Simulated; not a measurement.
## HgSe: changes ranked by their effect on the pressure

```
CELL_PARAMETERS angstrom
0.00000 3.13078 3.13078
3.13078 0.00000 3.13078
3.13078 3.13078 0.00000
ATOMIC_POSITIONS crystal
Hg 0.00000 0.00000 0.00000
Se 0.25000 0.25000 0.25000
```

Atoms are numbered in the order listed.

The structure comes from a relaxation in the same program, started in the zincblende type, and has space group F-43m. Whether it is a known phase or the ground state wasn't checked.

The calculation used DFT, PBE, all-electron LAPW, scalar-relativistic.

Numerical set-up: a Γ-centred 11×11×11 k mesh, Fermi–Dirac smearing of 0.03 eV, basis error target 1 meV/atom, no spin polarisation.

Spin–orbit coupling is off unless a change turns it on.

In this reference run the pressure is 0.0 GPa (positive in compression). Each change below is made alone, on the same k mesh, with fractional coordinates held unless an atom is moved; x, y and z are the Cartesian axes.

(1) One change shifts the pressure by -4.4 GPa. Which?
A. functional lda
B. volume scaled by 0.98
C. no relativity
D. functional pbesol
E. volume scaled by 1.02
F. functional r2scan

## Answers

(1) A. The others give: volume scaled by 0.98, +0.9 GPa; volume scaled by 1.02, -0.8 GPa; functional r2scan, -1.7 GPa; functional pbesol, -2.7 GPa; no relativity, +4.5 GPa.

Cost: 7 timed runs behind this (inputs of 2 atoms) took 36 to 48 s of wall time each (median 37 s), on one thread (processor not recorded). Launch command of the longest: `dft run input.yaml --threads 1 --pin off --max-ram 2048MiB --backend cpu --events-out ev --progress --plain --runs-dir out`. The program was a development build.
